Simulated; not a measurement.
All numbers below come from DFT PBE, scalar-relativistic, plane waves, PAW. All cells share a 420 eV cutoff and Γ-centred k meshes spaced at most about 0.3 Å⁻¹ (about 0.25 or finer for metals, 2π included). No spin polarisation.

Each guess is relaxed in cell and atoms at zero pressure, on a coarse mesh first where it starts far from rest and then on a converged one. The steps can't lower the symmetry of the start, but it can rise. Energies are static (0 K, no zero-point motion).

Two unrelaxed guesses for Hf2Bi2O:

A.

```
Hf Bi O
1.0
     4.03005    0.00000    0.00000
    -2.01503    3.49013    0.00000
     0.00000    0.00000    8.15553
Hf Bi O
2 2 1
Cartesian
  0.0000 2.3268 1.6756
  0.0000 2.3268 6.4799
  2.0150 1.1634 0.0000
  0.0000 0.0000 0.0000
  0.0000 0.0000 4.0778
```

B.

```
Hf Bi O
1.0
     4.57082    0.00000    0.00000
    -2.28541    3.95845    0.00000
     0.00000    0.00000    7.17057
Hf Bi O
2 2 1
Cartesian
  0.0000 2.6390 4.6207
  2.2854 1.3195 2.5499
  0.0000 2.6390 1.8636
  2.2854 1.3195 5.3069
  0.0000 0.0000 0.0000
```

**Question.** Do they relax into the same structure? If not, which is lower?

**Answer.** No. B ends lower, by 1.40 eV/atom. A: P-6m2 at 22.9 Å³/atom → P-6m2 at 25.5 Å³/atom; B: P-3m1 at 25.9 Å³/atom → P-3m1 at 22.7 Å³/atom. Counting Bi or Hf atoms around O (for each partner element, those within 1.25 times its shortest distance or 1.15 times the sum of covalent radii, where it is the nearest in units of that sum or under 1.3; the shortest distance is added where it exceeds 1.18 times the sum of covalent radii), the end of A has O 2 from 2.7 Å and the end of B has O 6. End of A. Conventional cell: a = 5.245 Å, c = 5.360 Å. Around Hf lie 1 Hf at 2.57 Å, 1 Hf at 2.79 Å, 6 Bi at 3.29 Å and 3 O at 3.33 Å; around Bi on its first site lie 3 Bi at 3.03 Å and 6 Hf at 3.29 Å; around O lie 2 Bi at 2.68 Å and 6 Hf at 3.33 Å; 1 more site not described. End of B. Conventional cell: a = 3.478 Å, c = 10.837 Å. Around Hf lie 3 O at 2.31 Å, 3 Hf at 3.03 Å, 3 Bi at 3.11 Å and 6 Hf at 3.48 Å; Bi is surrounded by 3 Hf at 3.11 Å and 6 Bi at 3.48 Å; O has 6 Hf at 2.31 Å.

Ends held by symmetry can be saddle points. Spin–orbit coupling, which can matter for Bi and Hf, is left out.
